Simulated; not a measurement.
CaF2 (fluorite), relaxed with r2SCAN. It is cubic, Fm-3m (No. 225); a = 5.439 Å in the conventional setting, 13.41 Å³ an atom. Around Ca lie 8 F at 2.36 Å; around F lie 4 Ca at 2.36 Å.

The axes x, y and z are those of this cell:
```
CELL_PARAMETERS angstrom
0.00000 2.71959 2.71959
2.71959 0.00000 2.71959
2.71959 2.71959 0.00000
ATOMIC_POSITIONS crystal
Ca 0.00000 0.00000 0.00000
F 0.25000 0.25000 0.25000
F 0.75000 0.75000 0.75000
```

Unstrained: PBE gives an indirect gap of 7.376 eV, from X to Γ; the least direct gap is 7.633 eV at Γ. r2SCAN gives an indirect gap of 8.032 eV, from X to Γ; the least direct gap is 8.293 eV at Γ. HSE06 gives an indirect gap of 9.449 eV, from X to Γ; the least direct gap is 9.719 eV at Γ. Meshes: PBE 8×8×8, r2SCAN 8×8×8, HSE06 6×6×6. Strains are changes of length per length, and xy shears are angles. After each strain the atoms were relaxed again with r2SCAN within the symmetry that the strain leaves, so tilts or polar shifts that break it weren't tested; points keep the names that they have in the unstrained zone. Calculated for a static, non-magnetic cell.

Question: One strain changed the r2SCAN stress by xx +0.05, yy +0.05, zz +0.06, xy +1.06 GPa (compression positive) and the gap by +0.001 eV (PBE), +0.001 eV (r2SCAN), +0.002 eV (HSE06). Which kind of strain was it, and roughly how large?

Answer: Xy shear, engineering strain (angle) -3.0 %. The pattern of the stress gives the kind; the size needs the stiffness, so it is an estimate.

Question: Apply epitaxial +2.0 % in the xy plane, free normal strain -1.06 %. How far does the gap move, against the unstrained cell?

Answer: PBE: the gap goes from 7.376 to 7.068 eV (-0.308 eV). r2SCAN: the gap goes from 8.032 to 7.723 eV (-0.309 eV). HSE06: the gap goes from 9.449 to 9.133 eV (-0.316 eV). The r2SCAN energy rises by 6.2 meV an atom.

Question: Estimate what uniaxial +1.0 % along z, other directions held does to the gap.

Answer: PBE: the gap goes from 7.376 to 7.295 eV (-0.081 eV). r2SCAN: the gap goes from 8.032 to 7.951 eV (-0.081 eV). HSE06: the gap goes from 9.449 to 9.365 eV (-0.084 eV). The r2SCAN energy rises by 0.7 meV an atom.

Question: For epitaxial +0.5 % in the plane normal to [111], how far does the free direction move, and what happens to the gap?

Answer: The normal strain at zero normal stress is -0.46 %, 0.93 of the in-plane strain with the sign turned. PBE: the gap goes from 7.376 to 7.344 eV (-0.032 eV). r2SCAN: the gap goes from 8.032 to 8.000 eV (-0.032 eV). HSE06: the gap goes from 9.449 to 9.415 eV (-0.034 eV).

Question: Estimate what isotropic -1.0 % on every length does to the gap.

Answer: PBE: the gap goes from 7.376 to 7.560 eV (+0.184 eV). r2SCAN: the gap goes from 8.032 to 8.215 eV (+0.183 eV). HSE06: the gap goes from 9.449 to 9.645 eV (+0.196 eV). The r2SCAN energy rises by 3.5 meV an atom.

The meshes of the hybrids are coarse, so their gaps aren't converged to the digits shown.

Wall-clock times with 3 atoms in the input: PBE single point (6 runs), 2.3 to 5 s each; r2SCAN single point (6 runs), 5.4 to 11 s each; HSE06 single point (6 runs), 1.9 to 2.8 min each. They ran on 2 threads (processor not recorded). Launch command: `dft run input.yaml --threads 2 --pin off --max-ram 2211MiB --backend cpu --events-out ev --progress --plain --runs-dir out`. The times give a sense of scale, and aren't a controlled comparison. The program was a development build.
